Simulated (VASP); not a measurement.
SnS under changes of volume

One of the cells (23.245 Å³/atom); the others are scaled copies at fixed shape and fractional positions:

```
Sn S
1.0
     2.30036   -2.77780    0.00000
     2.30036    2.77780    0.00000
     0.00000    0.00000    3.63769
Sn S
1 1
Cartesian
  0.0000 0.0000 0.0000
  2.3004 0.0000 1.8188
```

The cell was built by a generator and needn't be a form met in nature.

```yaml
Program: VASP 6.6.1
Functional: PBE
Potentials_or_basis: VASP PAW PBE potentials, release 64 (Sn_d, S)
Cutoff: 520 eV
k_mesh: 8 × 8 × 7
Occupations: fermi-dirac, width 0.05 eV
Spin: no spin polarisation
```

| volume (Å³/atom) | energy over the lowest point (meV/atom) | pressure (GPa) |
| --- | --- | --- |
| 21.422 | 18.10 | 4.0 |
| 21.877 | 8.36 | 2.7 |
| 22.333 | 2.22 | 1.4 |
| 23.245 | 0.00 | -0.8 |
| 23.700 | ? | ? |
| 24.156 | 9.53 | -2.6 |

**Question.** What does the run at 23.700 Å³/atom give?

**Answer.** Energy over the lowest point 3.47 meV/atom; pressure -1.8 GPa.

Worked out: A Birch-Murnaghan fit of order 3 (a polynomial in V^(-2/3)) to the other rows has its minimum at 22.95 Å³/atom with B0 = V·E''(V) = 55 GPa (rough, since the energies scatter) at fixed shape and positions, which overstates the stiffness. It gives 3.39 meV/atom at 23.700 Å³/atom, against the run's 3.47, and -dE/dV = -1.7 GPa, against -1.8.

Energies are extrapolated to zero smearing.

Run times: 6 timed runs behind this (PBE equation of state; inputs of 2 atoms) needed 39 to 58 s of wall time each (median 42 s), on one MPI rank of Intel Xeon Platinum 8488C (Sapphire Rapids). Launch command: `mpirun -np 1 vasp_std > vasp.out`. The hosts were shared, so the times are rough.
